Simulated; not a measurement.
The cell below belongs to a search over invented structures; it isn't taken from experiment.

Input and command of a plane-wave DFT calculation:

```yaml
crystal:
  lattice:
    - [4.105167942, 0.0, 0.0]
    - [0.0, 4.105167942, 0.0]
    - [0.0, 0.0, 5.8483032298]
  atoms:
    - { symbol: Sm, position: [0.0, 0.5, 0.1883207199] }
    - { symbol: Sm, position: [0.5, 0.0, 0.8116792801] }
    - { symbol: O, position: [0.5, 0.5, 0.0] }
    - { symbol: O, position: [0.0, 0.0, 0.0] }
basis:
  ecutwfc: 690
kpoints:
  mp_grid: { grid: [10, 10, 6] }
hamiltonian:
  xc: pbe
  pseudopotentials:
    kind: paw
    paw: { Sm: "pseudopotentials/pbe/nc/lanthanide_3plus/Sm.nc.paw" }
scf:
  occupations: { method: gaussian, width: 0.1 }
output:
  forces: true
  stress: true
  eigenvalues: true
relax:
  adjacent_minimum: "off"
  f_tol: 0.01
  max_steps: 30
  cell: { stress_tol: 0.1, fix: [volume] }
```

```bash
dft run input.yaml --threads 1 --pin off --max-ram 2816MiB --backend cpu --events-out ev --progress --plain --runs-dir out
```

Processor: Intel(R) Xeon(R) Platinum 8488C (Sapphire Rapids), 1 thread, on a host shared with other jobs.

**Question.** Estimate time, memory and problem size.

**Answer.** About 70 s, peak memory 0.63 GiB. It solves 21 bands at 84 k points (after reduction by symmetry) with about 4089 plane waves, in 30 SCF iterations over 4 ionic steps.

With its 4f electrons in the core of a norm-conserving potential, the lanthanide is trivalent by construction, without f bands, f moments or other valences.
